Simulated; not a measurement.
# LaHg: the change of pressure and energy above relaxed cell with volume per atom

All results are calculated. Plane-wave density functional theory, PAW datasets, Gaussian smearing 0.05 eV: one cell in which all forces lie under 0.002 eV/angstrom; stress (xx yy zz yz xz xy) and pressure positive in compression; site moments are of spin alone; formation energy from the elements run alike, uncorrected.

Cell of the first row (space group Fd-3m, No. 227):
```
cell vectors (Å)
   0.0000     3.6764     3.6764
   3.6764     0.0000     3.6764
   3.6764     3.6764     0.0000
atoms (fractions of the cell vectors)
La  0.75000  0.75000  0.75000
La  0.50000  0.50000  0.50000
Hg  0.00000  0.00000  0.00000
Hg  0.25000  0.25000  0.25000
```

Settings of every row: paw set soft_2; functional PBEsol; spin treatment none; moment partition spheres; spin axis none; wave cutoff 420 eV; k mesh 8x8x8; SCF start atoms; lower state search light; symmetry use detected.

Atom first moment, atom hubbard u: 0 on all atoms.

Limits: formation energy without spin-orbit coupling on heavy elements; some atoms lie unusually close (a squeezed, shaken or made-up cell).

| row | volume per atom (Å³) | pressure (GPa) | energy above relaxed cell (meV per atom) | formation energy (eV per atom) |
| --- | --- | --- | --- | --- |
| 1 | 24.844 | ? | ? | ? |
| 2 | 25.362 | 1.234 | 2 | -0.2257 |
| 3 | 25.832 | 0.107 | 0.02 | -0.2277 |
| 4 | 25.879 | -0.002 | 0 | -0.2277 |
| 5 | 26.397 | -1.099 | 1.82 | -0.2259 |
| 6 | 26.907 | -2.053 | 6.91 | -0.2208 |
| 7 | 26.915 | -2.065 | 7.01 | -0.2207 |
| 8 | 27.44 | -2.913 | 15.3 | -0.2125 |

Question: what pressure and energy above relaxed cell should row 1 give?

Worked fit of pressure. Take u = (V_r/V)^(2/3) − 1 with V_r = 26.397 Å³ an atom, which is twice the finite (Eulerian) strain; such expansions in the strain, on which the Birch-Murnaghan equation of state is built, carry the rest volume and the bulk modulus. The shown rows have u = 0.02702, 0.01453, 0.0133, 0, -0.01268, -0.01287, -0.0255. Least squares give pressure = −1.0998 + 78.866 × u + 291.34 × u² − 502 × u³ GPa; a parabola predicts inner rows, each left out in turn, worse (root mean square 0.003 against 0.0017 GPa). The rows lie off it by 0.000, 0.001, -0.001, 0.001, -0.001, 0.000, 0.000. The pressure vanishes at u = 0.0133, or V = 25.88 Å³ an atom, and there the bulk modulus at fixed shape and fractions is B = −V dP/dV = (2/3)(1 + u) dP/du = 58.3 GPa. The withheld row has u = 0.04125, so the fit gives −1.0998 + 78.866 × (0.04125) + 291.34 × (0.04125)² − 502 × (0.04125)³ = 2.614 GPa.

The calculation gave 2.606 GPa. The fit lies 0.008 GPa (0.14 % of the column's range) above it; its largest miss of a shown row is 0.001 GPa. This row lies beyond the range of the fit.

Worked fit of energy above relaxed cell. Take u = (V_r/V)^(2/3) − 1 with V_r = 26.397 Å³ an atom, which is twice the finite (Eulerian) strain; such expansions in the strain, on which the Birch-Murnaghan equation of state is built, carry the rest volume and the bulk modulus. The shown rows have u = 0.02702, 0.01453, 0.0133, 0, -0.01268, -0.01287, -0.0255. Least squares give energy above relaxed cell = 1.82 − 273.35 × u + 10181.8 × u² + 6708 × u³ meV per atom; a parabola predicts inner rows, each left out in turn, worse (root mean square 0.037 against 0.0017 meV per atom). All shown rows lie on it to the printed digit. Its lowest point lies at u = 0.0132, or V = 25.88 Å³ an atom, and the curvature there gives the bulk modulus at fixed shape and fractions, B = (4/9)(1 + u)² E″(u)/V = 59 GPa. The withheld row has u = 0.04125, so the fit gives 1.82 − 273.35 × (0.04125) + 10181.8 × (0.04125)² + 6708 × (0.04125)³ = 8.34 meV per atom.

The calculation gave 8.27 meV per atom. The fit lies 0.07 meV per atom (0.46 % of the column's range) above it; its largest miss of a shown row is 0.00 meV per atom. This row lies beyond the range of the fit.

The other values of row 1: formation energy -0.2195 eV per atom.

Cost: 8 timed runs behind this (PBEsol single point; inputs of 4 atoms) took 3.8 to 5.1 s of wall time each (median 3.9 s), on 4 threads of Arm Neoverse N1. Launch command: `dft run input.yaml --threads 4 --pin off --max-ram 4096MiB --backend cpu --events-out ev --progress --plain --runs-dir out`. The hosts were shared, so the times are rough. The program was a development build.
